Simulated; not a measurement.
All numbers below come from DFT PBE, scalar-relativistic, plane waves, PAW. Cutoff 420 eV, Γ-centred meshes of about 0.25 Å⁻¹ or finer for metals and 0.3 Å⁻¹ for insulators (2π included), Gaussian smearing. No spin polarisation.

All energies are static (0 K, no zero-point motion).

Compare these two cells of HfIn4SiO6, each relaxed at this level.

A.

```
Hf In Si O
1.0
     5.18943    0.00000    0.00000
    -2.59471    4.49418    0.00000
     0.00000    0.00000   10.53774
Hf In Si O
1 4 1 6
Direct
  0.00000 0.00000 0.00000
  0.00000 0.00000 0.66677
  0.00000 0.00000 0.33324
  0.66667 0.33333 0.79358
  0.66667 0.33333 0.20642
  0.33333 0.66667 0.00000
  0.31393 0.36900 0.89985
  0.63100 0.68607 0.10015
  0.63100 0.94493 0.89985
  0.05507 0.36900 0.10015
  0.05507 0.68607 0.89985
  0.31393 0.94493 0.10015
```

B.

```
Hf In Si O
1.0
     5.27743    0.00000    0.00000
    -2.63872    4.57039    0.00000
     0.00000    0.00000   10.55905
Hf In Si O
1 4 1 6
Direct
  0.00000 0.00000 0.00000
  0.33333 0.66667 0.30446
  0.33333 0.66667 0.69554
  0.66667 0.33333 0.78919
  0.66667 0.33333 0.21081
  0.33333 0.66667 0.00000
  0.30634 0.37162 0.89972
  0.62838 0.69366 0.10028
  0.62838 0.93471 0.89972
  0.06529 0.37162 0.10028
  0.06529 0.69366 0.89972
  0.30634 0.93471 0.10028
```

Task: Which form is favoured at zero pressure, and by what margin per atom?

Result: B is lower, by 65 meV/atom. A has space group P312 (No. 149), 20.5 Å³/atom and no gap on its mesh; B has space group P312 (No. 149), 21.2 Å³/atom and no gap. Counting O atoms around Hf, In and Si (those within 1.25 times the shortest such distance or 1.15 times the sum of covalent radii; the shortest distance is added where it is long for a bond; a slash parts the counts of unlike sites), A has Hf 6, In 3/3 from 3.0 Å, Si 6 and B has Hf 6, In 3/3 from 2.6 Å, Si 6. In A, Hf is surrounded by 6 O at 2.08 Å, 3 Si at 3.00 Å, 8 In at 3.51–3.70 Å and 6 O at 3.59 Å; In on its first site is surrounded by 3 O at 3.04 Å, 3 In at 3.28 Å, 1 Hf at 3.51 Å and 1 In at 3.51 Å; around Si lie 6 O at 1.83 Å and 3 Hf at 3.00 Å; O has 1 Si at 1.83 Å, 1 Hf at 2.08 Å, 1 In at 2.23 Å, 4 O at 2.50–2.68 Å, 1 In at 3.04 Å and 3 O at 3.05–3.10 Å; 1 more site not described. In B, around Hf lie 6 O at 2.10 Å and 3 Si at 3.05 Å; In on its first site has 3 O at 2.62 Å, 3 In at 3.20 Å and 1 Si at 3.21 Å; Si has 6 O at 1.83 Å, 3 Hf at 3.05 Å and 2 In at 3.21 Å; O has 1 Si at 1.83 Å, 1 Hf at 2.10 Å, 1 In at 2.32 Å, 4 O at 2.47–2.72 Å and 1 In at 2.62 Å; 1 more site not described. Both come from trial cells of a structure search.

Weakly bound directions are ill-defined at this level, which has no dispersion term (P312 at 21.2 Å³/atom), and this can change margins and order among such cells. These runs have no spin–orbit coupling, which can matter for Hf. With atoms moved at random, B came back. A had no clear such test and can be a saddle point.

Wall time of the runs, where recorded: PBE cell relaxation (2 runs, 12 atoms), 70 s to 5.3 min each on one thread; PBE phonon run, 6.7 min on 15 threads. They ran on AMD EPYC 7R43 (Zen 3). Launch command of the longest: `dft run input.yaml --threads 15 --pin off --max-ram 42240MiB --backend cpu --events-out ev --progress --plain --runs-dir out`. The times give a sense of scale, and aren't a controlled comparison. The hosts were shared with other jobs. The program was a development build.
